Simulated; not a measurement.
# Charge transition levels of Bi started on a Mg site in rocksalt MgO

Supercell of 64 atoms (a = 8.429 Å, b = 8.429 Å, c = 8.429 Å, α = 90.00°, β = 90.00°, γ = 90.00°), the single k point (¼, ¼, ¼) without its symmetry partners, the program with PAW and plane waves, without spin–orbit coupling. Each charge state was relaxed with PBEsol; other functionals are single points on PBEsol atoms; where several starts ran, each row takes the lowest. The valence top and gap of the host come from its small cell on a dense mesh, with the band extrema sought between the mesh points, lined up by the mean potential. Energies hold the monopole and alignment terms (assumed dielectric constant 9.8) and put the Fermi level at the host's valence top.

PBEsol (host gap 4.62 eV):

| charge | energy less that of q = +3 (eV) | moment (μB) | nearest atoms to the placed atom or the middle of the vacant sites (Å) |
| --- | --- | --- | --- |
| +3 | 0.000 | 0 (no spin) | O 2.09, O 2.09, O 2.09, O 2.09, O 2.09, O 2.09 |
| +2 | 0.463 | 1.0 | O 2.18, O 2.18, O 2.18, O 2.18, O 2.18, O 2.18 |
| +1 | 1.337 | 0 (no spin) | O 2.25, O 2.25, O 2.25, O 2.25, O 2.25, O 2.25 |
| 0* | 6.408 | 1.0 | O 2.31, O 2.31, O 2.31, O 2.31, O 2.31, O 2.31 |
| −1* | 11.720 | 0 (no spin) | O 2.35, O 2.36, O 2.36, O 2.36, O 2.36, O 2.36 |

Question: Where do the PBEsol transition levels lie? A level (q/q′) is [E(q′) − E(q)]/(q − q′).

Answer: Among the charges computed, from the valence top: (+3/+2) at 0.46 eV; (+2/+1) at 0.87 eV; (+1/0) at 5.07 eV (with a starred state), above the gap; (0/−1) at 5.31 eV (with a starred state), above the gap.

Question: With a host gap of 6.46 eV, estimate where HSE06 puts the levels of the charges +3, +2, +1, 0, −1.

Answer: Among the charges computed, from the valence top: (+3/+2) at 1.57 eV; (+2/+1) at 1.87 eV; (+1/0) at 6.27 eV; (0/−1) at 6.56 eV, above the gap.

HSE06 (host gap 6.46 eV):

```
charge  energy less that of q = +3 (eV)  moment (μB)  nearest atoms to the placed atom or the middle of the vacant sites (Å)
    +3                            0.000  0 (no spin)                          O 2.09, O 2.09, O 2.09, O 2.09, O 2.09, O 2.09
    +2                            1.570          1.0                          O 2.18, O 2.18, O 2.18, O 2.18, O 2.18, O 2.18
    +1                            3.442  0 (no spin)                          O 2.25, O 2.25, O 2.25, O 2.25, O 2.25, O 2.25
     0                            9.710          1.0                          O 2.31, O 2.31, O 2.31, O 2.31, O 2.31, O 2.31
    −1                           16.269  0 (no spin)                          O 2.35, O 2.36, O 2.36, O 2.36, O 2.36, O 2.36
```

Question: By HSE06 the formation energies against the elements at the valence top are 0.32 eV (q = +3), 1.89 eV (q = +2), 3.77 eV (q = +1), 10.03 eV (q = 0), 16.59 eV (q = −1). Which of these states is stable with the Fermi level 1.61 eV above the valence top?

Answer: E(q) + q·E_F gives 5.15 eV (q = +3), 5.11 eV (q = +2), 5.38 eV (q = +1), 10.03 eV (q = 0), 14.98 eV (q = −1), so q = +2.

* the charge sits partly or wholly in a band of the host, so this cell can't place a level with this state, and a match or miss with it says little.

A level within a few tenths of an eV of an edge may be shallow, or near the edge only because that functional's gap is too small. A cell of this size at one k point can't place a shallow carrier.

Semilocal functionals tend to spread a hole or an electron that a hybrid traps, and a hybrid on PBEsol atoms lacks the distortion that traps it.

Each state relaxed from few starts and may have missed a lower structure; the structure can change with the charge, also beyond the atoms listed.

The alignment term reaches 0.70 eV here, and the levels are uncertain by a good part of that.

By PBEsol the host's top filled band at this k point lies 0.10 eV below the valence top and its lowest empty band 0.92 eV above the conduction edge. A charge in those bands shifts the levels by as much, and the point-charge term doesn't apply to it.

A level outside the gap means that one of its two charge states isn't stable for a Fermi level in the gap, in this cell.

Counted against Mg²⁺, the charges +3, +2 and +1 correspond formally to Bi⁵⁺, Bi⁴⁺ and Bi³⁺, so the two lower levels describe the filling of the Bi 6s shell. The shortest Bi–O distances grow from 2.09 to 2.18 and 2.25 Å along this series, as expected when electrons enter a state with Bi 6s–O 2p antibonding character and the cation's effective charge falls.

Both functionals place these levels in the lower part of the gap. HSE06 puts them further above the valence top, probably in large part because it lowers the O 2p band edge. Among the charges computed, Bi³⁺ is therefore favoured over a wide range of Fermi levels, in keeping with the usual stability of the 6s² configuration. Bi⁴⁺ gets only a narrow window between 1.57 and 1.87 eV in HSE06, too slim to rule out direct conversion between Bi⁵⁺ and Bi³⁺, the valence skipping familiar from bismuth oxides. Whether Bi²⁺ offers a genuine 6p electron trap remains open, since spin–orbit coupling would lower its 6p₁/₂ state.

Wall time of the runs, where recorded: PBEsol single point (5 runs, 2 to 64 atoms), 0.5 to 16 s each on 7 to 8 threads, plus one NVIDIA GB300 GPU for 3 of the runs; PBEsol relaxation (5 runs, 64 atoms), 4 to 6.6 s each on one NVIDIA GB200 GPU, with 8 threads; HSE06 single point (10 runs, 2 to 64 atoms), 3.9 s to 3.8 min each on 7 to 8 threads, plus one NVIDIA GB200 or GB300 GPU for 8 of the runs. They ran on 7 to 8 threads of Arm Neoverse V2 (where recorded), plus one NVIDIA GB200 or GB300 GPU for 16 of the runs. Each time covers all that its run computed. Some machines were shared, and the program was a development build.
